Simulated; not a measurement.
## Band table of GaIr

```xyz
2
Lattice="3.0567 0.0000 0.0000 0.0000 3.0567 0.0000 0.0000 0.0000 3.0567" Properties=species:S:1:pos:R:3 pbc="T T T"
Ga    0.0000    0.0000    0.0000
Ir    1.5283    1.5283    1.5283
```

The cell comes from a relaxation on PAW files under the same functional, begun from a database entry that needn't be the ground state.

All numbers are PBE results (non-relativistic) from the program, with a Γ-centred 14×14×14 k mesh, Fermi–Dirac smearing of 0.05 eV, no spin polarisation. Methods: LAPW: all electrons, basis error target 0.5 meV/atom.

This run: no relativity.

Path points, in fractions of the reciprocal vectors: Γ (0.000, 0.000, 0.000), X (0.000, 0.500, 0.000), M (0.500, 0.500, 0.000), R (0.500, 0.500, 0.500). The distance column jumps between branches of the path. Levels in eV from the Fermi level; bands 24 to 39, counted from the lowest band of the run. The gap is zero, the pressure 15.31 GPa.

```
# k(1/Å) point b24 b25 b26 b27 b28 b29 b30 b31 b32 b33 b34 b35 b36 b37 b38 b39
0.000 Γ -16.15 -16.15 -15.94 -15.94 -15.94 -11.32 -5.13 -5.13 -1.76 -1.76 -1.76 4.13 4.13 4.13 11.77 11.88
0.128 - -16.15 -16.14 -15.94 -15.94 -15.94 -11.25 -5.12 -5.10 -1.87 -1.87 -1.76 3.76 4.31 4.31 11.67 11.82
0.257 - -16.14 -16.12 -15.94 -15.94 -15.94 -11.04 -5.09 -5.03 -2.15 -2.15 -1.75 2.91 4.81 4.81 11.14 11.81
0.385 - -16.13 -16.08 -15.95 -15.95 -15.93 -10.69 -5.03 -4.98 -2.52 -2.52 -1.75 1.94 5.55 5.55 10.46 11.79
0.514 - -16.12 -16.04 -15.96 -15.96 -15.93 -10.22 -5.03 -4.97 -2.90 -2.90 -1.73 1.12 6.45 6.45 9.79 11.74
0.642 - -16.12 -16.01 -15.96 -15.96 -15.92 -9.63 -5.30 -4.90 -3.23 -3.23 -1.72 0.59 7.46 7.46 9.20 11.66
0.771 - -16.11 -15.97 -15.97 -15.97 -15.92 -8.95 -5.82 -4.84 -3.49 -3.49 -1.71 0.37 8.55 8.55 8.74 11.54
0.899 - -16.10 -15.97 -15.97 -15.95 -15.92 -8.21 -6.52 -4.80 -3.65 -3.65 -1.71 0.35 8.45 9.66 9.66 11.40
1.028 X -16.10 -15.98 -15.98 -15.94 -15.92 -7.61 -7.12 -4.79 -3.71 -3.71 -1.71 0.36 8.35 10.43 10.43 11.34
1.156 - -16.10 -15.98 -15.98 -15.94 -15.92 -7.63 -7.03 -4.74 -3.68 -3.68 -1.76 0.35 8.06 10.04 10.33 10.99
1.285 - -16.08 -16.00 -15.98 -15.93 -15.93 -7.70 -6.79 -4.59 -3.60 -3.59 -1.90 0.33 7.25 9.74 9.96 10.07
1.413 - -16.07 -16.02 -15.99 -15.95 -15.91 -7.80 -6.40 -4.35 -3.47 -3.46 -2.09 0.27 6.25 8.46 9.69 10.23
1.542 - -16.06 -16.05 -16.00 -15.97 -15.89 -7.92 -5.90 -4.04 -3.32 -3.29 -2.31 0.17 5.27 7.30 9.24 10.67
1.670 - -16.08 -16.05 -16.01 -15.99 -15.86 -8.02 -5.37 -3.68 -3.14 -3.12 -2.52 0.00 4.42 6.33 8.80 11.23
1.799 - -16.10 -16.05 -16.02 -16.01 -15.83 -8.11 -4.88 -3.30 -2.98 -2.97 -2.69 -0.22 3.75 5.61 8.42 11.82
1.927 - -16.12 -16.05 -16.02 -16.02 -15.82 -8.16 -4.52 -2.96 -2.87 -2.86 -2.80 -0.46 3.31 5.16 8.18 12.34
2.056 M -16.12 -16.04 -16.03 -16.03 -15.81 -8.18 -4.40 -2.83 -2.83 -2.82 -2.82 -0.58 3.16 5.01 8.09 12.58
2.237 - -16.11 -16.05 -16.02 -16.02 -15.82 -8.15 -4.64 -3.01 -2.98 -2.87 -2.80 -0.34 3.39 5.35 8.25 12.32
2.419 - -16.08 -16.05 -16.01 -16.00 -15.86 -8.18 -5.14 -3.43 -3.29 -2.93 -2.69 0.22 3.58 6.55 8.58 11.95
2.601 - -16.06 -16.04 -16.00 -15.97 -15.91 -8.57 -5.33 -3.89 -3.55 -2.96 -2.53 0.94 3.56 8.24 8.59 11.98
2.782 - -16.08 -16.01 -15.98 -15.98 -15.95 -9.31 -5.10 -4.32 -3.62 -2.87 -2.33 1.74 3.51 7.84 9.62 12.96
2.964 - -16.10 -16.04 -15.97 -15.96 -15.94 -10.11 -4.96 -4.67 -3.24 -2.63 -2.12 2.57 3.53 6.64 10.41 14.13
3.146 - -16.12 -16.10 -15.95 -15.95 -15.93 -10.76 -5.02 -4.93 -2.56 -2.28 -1.94 3.33 3.70 5.41 11.04 12.94
3.327 - -16.14 -16.14 -15.94 -15.94 -15.94 -11.18 -5.10 -5.08 -1.98 -1.92 -1.81 3.91 3.97 4.48 11.61 12.16
3.509 Γ -16.15 -16.15 -15.94 -15.94 -15.94 -11.32 -5.13 -5.13 -1.76 -1.76 -1.76 4.13 4.13 4.13 11.77 11.88
3.732 - -16.13 -16.13 -15.94 -15.94 -15.94 -11.11 -5.07 -5.07 -2.08 -1.92 -1.92 4.09 4.09 4.15 11.97 11.97
3.954 - -16.09 -16.09 -15.96 -15.96 -15.94 -10.50 -4.87 -4.87 -2.72 -2.37 -2.37 3.99 3.99 4.16 12.39 12.39
4.177 - -16.04 -16.04 -15.98 -15.98 -15.97 -9.60 -4.60 -4.60 -3.16 -2.96 -2.96 3.92 3.92 4.05 12.98 12.98
4.399 - -16.01 -16.00 -16.00 -15.97 -15.97 -8.64 -4.66 -4.66 -3.14 -3.14 -2.94 3.53 3.94 3.94 10.58 12.14
4.622 - -16.05 -16.02 -16.02 -15.91 -15.91 -7.86 -5.27 -5.27 -2.55 -2.55 -1.81 2.31 4.03 4.03 9.08 10.32
4.844 - -16.06 -16.04 -16.04 -15.86 -15.86 -7.25 -5.92 -5.92 -1.67 -1.67 0.02 0.77 4.15 4.15 8.43 8.53
5.067 - -16.06 -16.05 -16.05 -15.82 -15.82 -6.75 -6.37 -6.37 -0.85 -0.85 -0.81 2.56 4.25 4.25 7.17 7.17
5.289 R -16.05 -16.05 -16.05 -15.81 -15.81 -6.53 -6.53 -6.53 -1.38 -0.48 -0.48 4.28 4.28 4.28 6.63 6.63
5.471 - -16.05 -16.05 -16.05 -15.82 -15.81 -6.69 -6.43 -6.40 -1.00 -0.84 -0.63 3.32 3.48 4.76 6.63 7.32
5.653 - -16.07 -16.04 -16.04 -15.86 -15.82 -7.05 -6.16 -6.06 -1.61 -1.11 -0.03 1.99 2.20 5.91 6.64 7.93
5.834 - -16.07 -16.03 -16.03 -15.91 -15.85 -7.41 -5.74 -5.63 -2.47 -1.91 0.36 1.14 1.91 6.68 7.33 8.20
6.016 - -16.07 -16.02 -16.01 -15.97 -15.87 -7.65 -5.46 -5.22 -3.26 -2.54 -0.75 0.69 3.46 6.79 8.46 8.80
6.198 - -16.05 -16.02 -16.00 -15.98 -15.90 -7.76 -5.85 -4.67 -3.91 -2.50 -1.88 0.46 5.32 7.01 8.91 10.11
6.379 - -16.06 -16.01 -15.99 -15.95 -15.92 -7.74 -6.48 -4.39 -4.18 -2.82 -2.11 0.36 7.24 7.39 9.70 11.04
6.561 - -16.09 -15.99 -15.98 -15.94 -15.92 -7.65 -6.95 -4.69 -3.83 -3.47 -1.81 0.35 7.95 9.09 10.84 11.19
6.743 X -16.10 -15.98 -15.98 -15.94 -15.92 -7.61 -7.12 -4.79 -3.71 -3.71 -1.71 0.36 8.35 10.43 10.43 11.34
8.196 R -16.05 -16.05 -16.05 -15.81 -15.81 -6.53 -6.53 -6.53 -1.38 -0.48 -0.48 4.28 4.28 4.28 6.63 6.63
8.325 - -16.05 -16.05 -16.05 -15.82 -15.81 -6.63 -6.46 -6.46 -1.18 -0.73 -0.49 3.82 3.82 4.38 6.65 7.11
8.453 - -16.06 -16.05 -16.05 -15.84 -15.81 -6.89 -6.27 -6.27 -1.34 -0.65 -0.50 2.92 2.92 4.59 6.71 8.05
8.582 - -16.07 -16.04 -16.04 -15.88 -15.81 -7.21 -5.96 -5.96 -2.10 -0.51 0.11 1.92 1.92 4.77 6.82 9.10
8.710 - -16.08 -16.04 -16.04 -15.93 -15.81 -7.53 -5.53 -5.53 -2.85 -0.53 0.91 0.91 0.97 4.89 6.99 10.14
8.839 - -16.10 -16.03 -16.03 -15.97 -15.81 -7.81 -4.99 -4.99 -3.50 -0.55 -0.08 -0.08 1.82 4.96 7.24 11.09
8.967 - -16.11 -16.03 -16.03 -16.01 -15.81 -8.01 -4.35 -4.35 -3.99 -1.04 -1.04 -0.56 2.53 4.99 7.58 11.87
9.096 - -16.12 -16.04 -16.03 -16.03 -15.81 -8.14 -4.29 -3.62 -3.62 -1.96 -1.96 -0.57 3.00 5.01 7.93 12.39
9.224 M -16.12 -16.04 -16.03 -16.03 -15.81 -8.18 -4.40 -2.83 -2.83 -2.82 -2.82 -0.58 3.16 5.01 8.09 12.58
```

Timing: the run behind this (2 atoms in its input) took 67 s of wall time on one thread of Arm Neoverse V1, with a peak memory of 0.63 GiB. The command was `dft run input.yaml --threads 1 --pin off --max-ram 2048MiB --backend cpu --events-out ev --progress --plain --runs-dir out`. The host was shared with other jobs. The program was a development build.
